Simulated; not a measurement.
Li₃As, BiF3 type (r2SCAN geometry), in the program:

```
CELL_PARAMETERS angstrom
0.00000 3.05386 3.05386
3.05386 0.00000 3.05386
3.05386 3.05386 0.00000
ATOMIC_POSITIONS crystal
Li 0.25000 0.25000 0.25000
Li 0.75000 0.75000 0.75000
Li 0.50000 0.50000 0.50000
As 0.00000 0.00000 0.00000
```

G0W0@PBE with 214 empty bands, a screening cutoff of 140 eV and a 4×4×4 mesh (PAW, contour deformation) gives 1.937 eV over the mesh points, from a PBE gap of 1.167 eV; it sums over 226 bands with 181 plane waves in the screening and a wave cutoff of 420 eV. The G0W0 figures hold for the stated bands, cutoff and mesh and aren't extrapolated. Note: simulated data, non-magnetic, for a generated structure that need not be the stable one.

(1) Estimate the gap with starting point HSE06.

(2) Estimate the gap with mesh 6×6×6, empty bands 92, screening cutoff 80 eV.

(3) Estimate the gap with empty bands 92, screening cutoff 80 eV.

(4) Another run gave a Kohn-Sham gap of 1.167 eV and a G0W0 gap of 1.992 eV, summing over 405 bands with 411 plane waves in the screening and a wave cutoff of 420 eV. What was changed?

Answers

(1) 2.222 eV (+0.285 eV), from a Kohn-Sham gap of 1.777 eV.

(2) 1.840 eV (-0.097 eV), from a Kohn-Sham gap of 1.183 eV.

(3) 1.809 eV (-0.128 eV), from a Kohn-Sham gap of 1.167 eV.

(4) Empty bands 393, screening cutoff 210 eV. The counts of bands and plane waves show it.

Spin-orbit coupling is left out.

Cost: 5 timed runs behind this (inputs of 4 atoms) took 6.8 s to 1.9 min of wall time each (median 37 s), on 2 threads of Arm Neoverse V2. Launch command: `dft run input.yaml --threads 2 --pin off --max-ram 3686MiB --backend cpu --events-out ev --progress --plain --runs-dir out`. The hosts were shared, and the program was a development build.
